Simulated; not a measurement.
Level of theory: DFT PBE, scalar-relativistic, plane waves, PAW. All cells share a 420 eV cutoff and Γ-centred k meshes spaced about 0.3 Å⁻¹ or finer (0.25 for metals, 2π included). No spin polarisation.

Temperature and zero-point effects are left out.

Two relaxed structures of TaC:

1.

Space group P6_3/mmc (No. 194). a = 3.708 Å, b = 3.708 Å, c = 4.423 Å, α = 90.00°, β = 90.00°, γ = 120.00°
```json
{"atom": "Ta", "site": "2d", "symmetry": "-6m2", "x": "0.6667", "y": "0.3333", "z": "0.2500"}
{"atom": "C", "site": "2c", "symmetry": "-6m2", "x": "0.6667", "y": "0.3333", "z": "0.7500"}
```

2.

Space group P-6m2 (No. 187). a = 3.052 Å, b = 3.052 Å, c = 2.878 Å, α = 90.00°, β = 90.00°, γ = 120.00°
```json
{"atom": "Ta", "site": "1b", "symmetry": "-6m2", "x": "0.0000", "y": "0.0000", "z": "0.5000"}
{"atom": "C", "site": "1e", "symmetry": "-6m2", "x": "0.6667", "y": "0.3333", "z": "0.0000"}
```

Question: Which is lower in energy, and by how much?

Answer: Cell 1 is lower, by 248 meV/atom. Cell 1 has space group P6_3/mmc (No. 194), 13.2 Å³/atom and no gap on its mesh; cell 2 has the tungsten carbide type, space group P-6m2 (No. 187), 11.6 Å³/atom and no gap. Counting C atoms around Ta (those within 1.25 times the shortest such distance or 1.15 times the sum of covalent radii), cell 1 has Ta 5 and cell 2 has Ta 6. The lower one is the more open, so pressure narrows the difference. In cell 1, around Ta lie 5 C at 2.14–2.21 Å and 6 Ta at 3.08 Å; C has 5 Ta at 2.14–2.21 Å. In cell 2, Ta has 6 C at 2.27 Å, 2 Ta at 2.88 Å and 6 Ta at 3.05 Å; C is surrounded by 6 Ta at 2.27 Å. Both come from trial cells of a structure search, whose lowest cell (rock salt type, Fm-3m, 11.2 Å³/atom) lies 168 meV/atom below the lower of the two. The part of the Crystallography Open Database at hand lists TaC in space group No. 225, which no cell shown has.

These runs have no spin–orbit coupling, which can matter for Ta. Cells relaxed within their symmetry can be saddle points. Some types were kept out of the candidates beforehand, so the set may lack a known form.

Time and hardware: 3 of the runs behind this (PBE cell relaxation; inputs of 2 to 4 atoms) took 16 to 73 s of wall time each, on one thread of Arm Neoverse V1. Launch command: `dft run input.yaml --threads 1 --pin off --max-ram 2560MiB --backend cpu --events-out ev --progress --plain --runs-dir out`. The hosts were shared, and the program was a development build.
